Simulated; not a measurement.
**LaSi (CsCl type): how the settings move a single-point run**

Aim: see which settings change the result for LaSi (CsCl type), by how much, and at what cost.

Program: an electronic-structure code. Level of theory: reference: DFT r2SCAN, scalar-relativistic, plane waves, PAW. These are calculated values, not measurements.

2 further runs of the same task are left out: 2 that didn't finish. Runs told in other sessions of the task aren't counted.

### Step 1. The structure to begin with

The structure is cubic, space group Pm-3m (No. 221). The conventional cell has a = 3.731 Å, b = 3.731 Å, c = 3.731 Å, α = 90.00°, β = 90.00°, γ = 90.00°. La (site symmetry m-3m) has 8 Si at 3.23 Å in its first shell of neighbours. Si (site symmetry m-3m) is surrounded by 8 La at 3.23 Å.

Coordinates:

```
La Si
1.0
     3.73122    0.00000    0.00000
     0.00000    3.73122    0.00000
     0.00000    0.00000    3.73122
La Si
1 1
Direct
  0.00000 0.00000 0.00000
  0.50000 0.50000 0.50000
```

### Step 2. The reference run

Contents of input.yaml:

```yaml
crystal:
  lattice:
    - [3.7312239563, 0.0, 0.0]
    - [0.0, 3.7312239563, 0.0]
    - [0.0, 0.0, 3.7312239563]
  atoms:
    - { symbol: La, position: [0.0, 0.0, 0.0] }
    - { symbol: Si, position: [0.5, 0.5, 0.5] }
basis:
  ecutwfc: 500
  ecutrho_ratio: 4
kpoints:
  mp_grid: { grid: [10, 10, 10] }
hamiltonian:
  xc: r2scan
scf:
  occupations: { method: gaussian, width: 0.05 }
output:
  forces: true
  stress: true
  eigenvalues: true
```

The run is started by

```console
dft run input.yaml --threads 2 --pin off --max-ram 2662MiB --backend cpu --events-out ev --progress --plain --runs-dir out
```

### Step 3. Variant: dispersion d3bjatm, accuracy low

input.yaml: that of step 2 with these lines changed.

```diff
@@ -15,2 +15,3 @@
   xc: r2scan
+  dispersion: d3bjatm
 scf:
@@ -20,2 +21,6 @@
   stress: true
-  eigenvalues: true
+  write_density: true
+  write_potential: true
+  elf: true
+  volumetric_format: npy
+accuracy: low
```

### Step 4. Changing settings: xc lda

input.yaml: that of step 2 with these lines changed.

```diff
@@ -14,3 +14,3 @@
 hamiltonian:
-  xc: r2scan
+  xc: lda
 scf:
@@ -20,2 +20,5 @@
   stress: true
-  eigenvalues: true
+  write_density: true
+  write_potential: true
+  elf: true
+  volumetric_format: npy
```

### Step 5. Changed: ecutwfc 200 eV, chi_scale 0.3, scf.algorithm direct_min

input.yaml: that of step 2 with these lines changed.

```diff
@@ -9,3 +9,3 @@
 basis:
-  ecutwfc: 500
+  ecutwfc: "200 eV"
   ecutrho_ratio: 4
@@ -17,2 +17,4 @@
   occupations: { method: gaussian, width: 0.05 }
+  initial_density: { chi_scale: 0.3 }
+  algorithm: direct_min
 output:
@@ -20,2 +22 @@
   stress: true
-  eigenvalues: true
```

### Step 6. Changing settings: pseudopotentials.kind nc, lower_state_search off

input.yaml: that of step 2 with these lines changed.

```diff
@@ -15,4 +15,6 @@
   xc: r2scan
+  pseudopotentials: { kind: nc }
 scf:
   occupations: { method: gaussian, width: 0.05 }
+  lower_state_search: "off"
 output:
@@ -20,2 +22 @@
   stress: true
-  eigenvalues: true
```

### Step 7. Changed: hubbard.sites [{species: La, l: f, u_eff: 3.0}], hubbard.double_counting amf

input.yaml: that of step 2 with these lines changed.

```diff
@@ -15,2 +15,3 @@
   xc: r2scan
+  hubbard: { sites: [{ species: La, l: f, u_eff: 3.0 }], double_counting: amf }
 scf:
@@ -20,2 +21 @@
   stress: true
-  eigenvalues: true
```

**Question.** What will these runs give? Wanted: for each run, ending; energy change; pressure; gap; force.

**Answer**, as computed:

| run | ending | energy change | pressure (GPa) | gap (eV) | force (eV/Å) | cycles | time |
| --- | --- | --- | --- | --- | --- | --- | --- |
| reference | converged | 0 | 0.0 | 0.00 | 0.00 | 7 | 2.8 s |
| 1: dispersion d3bjatm, accuracy low | converged | -167.0 meV/atom (offset of the dispersion model) | -0.9 | 0.00 | 0.00 | 7 | 3.4 s |
| 2: xc lda | converged | not comparable | -4.7 | 0.00 | 0.00 | 7 | 2 s |
| 3: ecutwfc 200 eV, chi_scale 0.3, scf.algorithm direct_min | converged | +639.9 meV/atom | 1.1 | 0.00 | 0.00 | 7 | 2.6 s |
| 4: pseudopotentials.kind nc, lower_state_search off | converged | not comparable | 4.4 | 0.00 | 0.00 | 7 | 3.8 s |
| 5: hubbard.sites [{species: La, l: f, u_eff: 3.0}], hubbard.double_counting amf | converged | -0.9 meV/atom (Hubbard term changed: no physical gain or loss) | 0.0 | 0.00 | 0.00 | 8 | 4.4 s |

Times don't compare one to one where runs were asked for different outputs or read a saved state (see the inputs); cycles may leave out searches for a lower state.

Residual by cycle in the longest SCF loop of each run; runs are numbered as in the table. The quantity is the density residual dr2, in eV.

| cycle | reference | run 1 | run 2 | run 3 | run 4 | run 5 |
| --- | --- | --- | --- | --- | --- | --- |
| 1 | 0.0588 | 0.0588 | 0.0259 | 0.882 | 2.64 | 0.217 |
| 2 | 0.0261 | 0.0261 | 0.00406 | 0.363 | 0.972 | 0.0931 |
| 3 | 0.00427 | 0.00427 | 5.2e-4 | 0.0175 | 0.00735 | 0.0252 |
| 4 | 4.2e-5 | 4.2e-5 | 9.8e-5 | 1.8e-4 | 6.5e-4 | 0.00227 |
| 5 | 2.8e-6 | 2.8e-6 | 1.7e-5 | 2.5e-5 | 1.7e-5 | 1.8e-4 |
| 6 | 2.0e-7 | 2.0e-7 | 8.5e-7 | 1.8e-6 | 3.0e-6 | 1.9e-5 |
| 7 | 2.5e-9 | 2.5e-9 | 1.6e-8 | 7.4e-9 | 2.3e-8 | 1.6e-8 |
| 8 | - | - | - | - | - | 1.4e-9 |

What this shows: «ecutwfc 200 eV, chi_scale 0.3, scf.algorithm direct_min» moves the energy by +639.9 meV/atom. Runs 3 and 4 ran under the cutoff that the potentials recommend, as the log warns, so basis error is mixed into their values, and swamps them where the cutoff is far short. A changed U is a change of model: its shifts are not errors of convergence.

Timing: 6 timed runs behind this (inputs of 2 atoms) took 2 to 4.4 s of wall time each (median 3.1 s), on 2 threads of Arm Neoverse V2. Of these: r2SCAN single point, 2.8 s. The hosts were shared, and the program was a development build.
